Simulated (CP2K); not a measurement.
Runs of CP2K 2026.2 on PtS. The structure is cubic, space group Fm-3m (No. 225). The conventional cell has a = 5.335 Å, b = 5.335 Å, c = 5.335 Å, α = 90.00°, β = 90.00°, γ = 90.00°. Pt (site symmetry m-3m) is surrounded by 6 S at 2.67 Å. S (site symmetry m-3m) is surrounded by 6 Pt at 2.67 Å. The cell comes from a database or a generator and needn't be the stable form of this composition.

| task | level | points a segment of the path (NPOINTS) | bands added on the path | cutoff of the non-local correlation (Ry) | gap on the mesh (eV) | pressure (GPa) |
| --- | --- | --- | --- | --- | --- | --- |
| band structure | PBEsol | 8 | 2 | - | none | (a) |
| band structure | r2SCAN | 8 | 2 | - | none | (b) |
| single point | BLYP | - | - | - | none | -8.2 |
| band structure | LDA | 8 | 2 | - | none | -23.4 |
| single point | rev-vdW-DF2 | - | - | 300 | none | -17.0 |

Alike in all rows: potentials or basis POTENTIAL_UZH Pt GTH-PBE-q18, S GTH-PBE-q6; TZVP-MOLOPT-PBE-GTH basis; no spin polarisation; cell as given; k mesh 9 × 9 × 9; smearing fermi-dirac 0.05 eV.

Task: Estimate the missing entries.

Result: (a) -21.3; (b) -18.5.

Caveats: the potentials were made for another functional, which shifts forces and pressure; the basis of atomic orbitals isn't converged, which shifts pressures, moduli and gaps; spin-orbit coupling is left out, which moves the levels of the heavy elements (some runs).

A k mesh can miss the band edges, and the runs leave out spin-orbit coupling on Pt.

A gap of «none» marks a metal or a gap under the smearing width.

Wall time of the runs with 2 atoms in the input: BLYP single point, 30 s; LDA band structure, 30 s; PBEsol band structure, 31 s; rev-vdW-DF2 single point, 33 s; r2SCAN band structure, 74 s. They ran on one thread of Arm Neoverse V1. Launch command of the longest: `OMP_NUM_THREADS=1 cp2k.psmp -i pts_bands.inp -o pts_bands.out`. Each time covers all that its run computed. The hosts were shared with other jobs, which can slow a run.
